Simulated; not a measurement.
Theory: DFT PBE, scalar-relativistic, plane waves, PAW. Settings: cutoff 420 eV, Γ-centred meshes spaced at most about 0.3 Å⁻¹, and about 0.25 Å⁻¹ or finer for metals (2π included), Gaussian smearing. No spin polarisation.

Each guess is relaxed in cell and atoms at zero pressure, on a coarse mesh first where it starts far from rest and then on a converged one. The steps can't lower the symmetry of the start, but it can rise. Energies are static (0 K, no zero-point motion).

Two unrelaxed guesses for SnAs2:

A.

```
CELL_PARAMETERS angstrom
2.98378 0.00000 0.00000
-1.49189 2.58403 0.00000
0.00000 0.00000 13.10998
ATOMIC_POSITIONS crystal
Sn 0.66667 0.33333 0.50000
As 0.00000 0.00000 0.60542
As 0.00000 0.00000 0.39458
```

B.

```
CELL_PARAMETERS angstrom
2.59497 1.49821 3.36127
-2.59497 1.49821 3.36127
0.00000 -2.99641 3.36127
ATOMIC_POSITIONS crystal
Sn 0.50000 0.50000 0.50000
As 0.86401 0.86401 0.86401
As 0.13599 0.13599 0.13599
```

Problem. Do they relax into the same structure? If not, which is lower?

Solution. No. B ends lower, by 0.34 eV/atom. A: P-6m2 at 33.7 Å³/atom → P-6m2 at 37.8 Å³/atom; B: R-3m at 26.1 Å³/atom → R-3m at 22.7 Å³/atom. Counting As atoms around Sn (those within 1.25 times the shortest such distance or 1.15 times the sum of covalent radii; the shortest distance is added where it is long for a bond), the end of A has Sn 6 from 3.2 Å and the end of B has Sn 8. End of A. Conventional cell: a = 3.037 Å, c = 14.203 Å. Around Sn lie 6 Sn at 3.04 Å and 6 As at 3.23 Å; As has 6 As at 3.04 Å and 3 Sn at 3.23 Å. End of B. Conventional cell: a = 5.252 Å, c = 8.542 Å. Sn has 8 As at 2.89–3.03 Å; As is surrounded by 1 As at 2.76 Å, 4 Sn at 2.89–3.03 Å and 3 As at 3.03 Å.

Ends held by symmetry can be saddle points. Neither end is the lowest form computed: that has space group R3m (No. 160) and lies 47 meV/atom below the better end. Even the lowest of the cells shown lies +0.17 eV/atom against the elements. No dispersion correction is applied, so the spacing and binding between layers, chains or molecules are poorly described (P-6m2), and this can change margins and order among such cells. Some structure types and database cells were kept out of the candidates from the start, so a known form may be missing.
